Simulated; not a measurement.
The cell is CdS (honeycomb monolayer); cell and atoms were relaxed with r2SCAN. The sheet's in-plane cell has a = 4.223 Å, b = 4.223 Å (γ = 120.0°), and its outermost atoms lie 0.00 Å apart along the normal. Cd is surrounded by 3 S at 2.44 Å; S is surrounded by 3 Cd at 2.44 Å.

```
CELL_PARAMETERS angstrom
4.22290 0.00000 0.00000
-2.11145 3.65714 0.00000
0.00000 0.00000 24.60000
ATOMIC_POSITIONS crystal
Cd 0.33333 0.66667 0.33330
S 0.66667 0.33333 0.33337
```
Two periodic directions, a and b.

The questions ask for values computed with a PAW code on this geometry. Note: simulated data, non-magnetic, for a generated structure that need not be the stable one.

Given (12×12×1 mesh): r2SCAN gives a direct gap of 2.15 eV at Γ.

Problem. How does the gap change from r2SCAN to LDA (12×12×1)?

Solution. With LDA the gap is 1.47 eV and direct, at Γ. The gap differs by -0.68 eV from r2SCAN's.

Problem. How does the gap change from r2SCAN to PBE (12×12×1)?

Solution. With PBE the gap is 1.68 eV and direct, at Γ. The gap differs by -0.47 eV from r2SCAN's.

Problem. Estimate the gap with HSE06 on 6×6×1.

Solution. With HSE06 the gap is 2.73 eV and direct, at Γ. The gap differs by +0.58 eV from r2SCAN's.

Problem. What does HSE06+SOC give for the gap (6×6×1 mesh)?

Solution. The HSE06+SOC gap is direct at Γ: 2.71 eV. Spin-orbit coupling itself accounts for -0.02 eV. The gap differs by +0.56 eV from r2SCAN's.

Problem. What do these levels agree on?

Solution. r2SCAN covers 45 % of the step from PBE to HSE06. Spin-orbit coupling moves the least or the direct gap by up to 0.02 eV, so it can be left out where a tenth of an eV counts. Among these functionals the gap stays direct.

Only the levels marked +SOC include spin-orbit coupling.

The meshes of the hybrids are coarse, so their gaps aren't converged to the digits shown.

Run times: 11 timed runs behind this (inputs of 2 atoms) needed 5.1 to 61 s of wall time each (median 31 s), on 2 threads of AMD EPYC 7R13 (Zen 3), plus one NVIDIA H100 GPU for 8 of the runs. Of these: LDA single point, 5.1 s on 2 threads; r2SCAN single point, 13 s on 2 threads; PBE relaxation, 26 s on one NVIDIA H100 GPU, with 2 threads; HSE06 single point, 50 s on one NVIDIA H100 GPU, with 2 threads. Each time covers all that its run computed. The hosts were shared with other jobs. The program was a development build.
